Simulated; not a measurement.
LuP (zincblende structure)

The computed numbers are results of r²SCAN, scalar-relativistic (no spin polarisation) in a plane-wave PAW code at 500 eV, Γ-centred 6×6×6 mesh, 0.05 eV Gaussian smearing. The datasets are the program's generated set soft_2.

```yaml
crystal:
  lattice:
    - [0.00000, 3.06863, 3.06863]
    - [3.06863, 0.00000, 3.06863]
    - [3.06863, 3.06863, 0.00000]
  atoms:
    - { symbol: Lu, position: [0.00000, 0.00000, 0.00000] }
    - { symbol: P, position: [0.25000, 0.25000, 0.25000] }
```

This is a trial structure: such lanthanide and actinide compounds mostly take the rock-salt structure.

The cell is relaxed to zero pressure at this level.

The cell has space group F-43m (read at 0.01 Å). In it the stress is 0.00, 0.00, 0.00, 0.00, 0.00, 0.00 GPa and the largest force component 0.000 eV/Å. Each change below starts from this cell, without further relaxation. Stress is in GPa, positive in compression, in the order xx, yy, zz, yz, xz, xy; energies are counted from the cell above.

Problem. One atom was moved along a Cartesian axis, and these forces appeared. Which atom, and about how far?
```
atom  Fx (eV/Å)      Fy     Fz
 Lu1      0.000  -0.150  0.000
  P2      0.000   0.150  0.000
```

Solution. Atom 1 (Lu) is moved by 0.02 Å along y; the energy changes by 1.5 meV per cell. Moving the other atom the opposite way is the same thing.

Problem. What stress follows from an engineering strain of 3 % in zz, atoms carried along?

Solution. -1.63, -1.63, -2.17, 0.00, 0.00, 0.00 GPa; the energy changes by 11.7 meV per cell. The gap on the mesh goes from 1.98 eV to 1.90 eV.
The change of the stress over the strain gives a clamped-atom stiffness of about 72 GPa for this component, a secant value that lies under the elastic constant in tension and over it in compression, by several per cent for each per cent of strain.
In a harmonic crystal the energy would rise by V(½Cε² − σ₀ε), with σ₀ the stress of the unstrained cell, = 11.7 meV, which matches.

Problem. All atoms and the cell are disturbed at random:
```
CELL_PARAMETERS angstrom
0.03518 3.07960 3.10024
3.10201 0.02960 3.10582
3.10603 3.08919 0.02558
ATOMIC_POSITIONS crystal
Lu 0.96445 0.01679 0.98526
P 0.28555 0.23321 0.26474
```
Give the energy change, the stress and the forces.

Solution. 447.5 meV per cell; stress 3.47, -0.34, 2.88, 1.79, -8.60, -3.76 GPa. The gap on the mesh goes from 1.98 eV to 1.78 eV.
```
atom  Fx (eV/Å)      Fy      Fz
 Lu1     -0.917   2.314   1.174
  P2      0.917  -2.314  -1.174
```

Kohn–Sham gaps of semilocal functionals lie under measured ones, often by a third or more. These numbers lack spin–orbit coupling.

Run times: 4 timed runs behind this (r2SCAN single point; inputs of 2 atoms) took 2.8 to 13 s of wall time each, on 2 threads of AMD EPYC 9R45 (Zen 5). Launch command: `dft run input.yaml --threads 2 --pin off --max-ram 2662MiB --backend cpu --events-out ev --progress --plain --runs-dir out`. The hosts were shared with other jobs. The program was a development build.
